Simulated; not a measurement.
All numbers below come from DFT PBE, scalar-relativistic, plane waves, PAW. All cells share a 420 eV cutoff and Γ-centred k meshes spaced at most about 0.3 Å⁻¹ (about 0.25 or finer for metals, 2π included). No spin polarisation.

Each guess is relaxed in cell and atoms at zero pressure, on a coarse mesh first where it starts far from rest and then on a converged one. The steps can't lower the symmetry of the start, but it can rise. Energies are static (0 K, no zero-point motion).

Two unrelaxed guesses for HfBi3O:

A.

Space group P6/mmm (No. 191). a = 4.676 Å, b = 4.676 Å, c = 7.092 Å, α = 90.00°, β = 90.00°, γ = 120.00°
```tsv
atom	site	symmetry	x	y	z
Hf	1a	6/mmm	0.0000	0.0000	0.0000
Bi	3g	mmm	0.5000	0.0000	0.5000
O	1b	6/mmm	0.0000	0.0000	0.5000
```

B.

Space group Pm-3m (No. 221). a = 4.986 Å, b = 4.986 Å, c = 4.986 Å, α = 90.00°, β = 90.00°, γ = 90.00°
```json
{"atom": "Hf", "site": "1a", "symmetry": "m-3m", "x": "0.0000", "y": "0.0000", "z": "0.0000"}
{"atom": "Bi", "site": "3c", "symmetry": "4/mm.m", "x": "0.5000", "y": "0.0000", "z": "0.5000"}
{"atom": "O", "site": "1b", "symmetry": "m-3m", "x": "0.5000", "y": "0.5000", "z": "0.5000"}
```

Question: Which guess leads to the lower structure, and by how much?

Answer: A ends lower, by 0.36 eV/atom. A: P6/mmm at 26.9 Å³/atom → P6/mmm at 28.6 Å³/atom; B: Pm-3m at 24.8 Å³/atom → Pm-3m (antiperovskite type) at 23.8 Å³/atom. Counting Bi or Hf atoms around O (for each partner element, those within 1.25 times its shortest distance or 1.15 times the sum of covalent radii, where it is the nearest in units of that sum or under 1.3), the end of A has O 2 and the end of B has O 6. End of A. Conventional cell: a = 6.531 Å, c = 3.868 Å. Hf is surrounded by 2 O at 1.93 Å, 12 Bi at 3.80 Å and 2 Hf at 3.87 Å; Bi is surrounded by 4 Bi at 3.27 Å, 2 O at 3.27 Å, 4 Hf at 3.80 Å and 2 Bi at 3.87 Å; around O lie 2 Hf at 1.93 Å and 6 Bi at 3.27 Å. End of B. Conventional cell: a = 4.916 Å. Hf is surrounded by 12 Bi at 3.48 Å; Bi has 2 O at 2.46 Å, 4 Hf at 3.48 Å and 8 Bi at 3.48 Å; O is surrounded by 6 Bi at 2.46 Å.

Ends held by symmetry can be saddle points. Neither end is the lowest form computed: that has space group P6/mmm (No. 191) and lies 232 meV/atom below the better end. Spin–orbit coupling, which can matter for Bi and Hf, is left out. A magnetic state wasn't ruled out in cells without spin, among them P6/mmm, Pm-3m. Some types were kept out of the candidates beforehand, so the set may lack a known form.
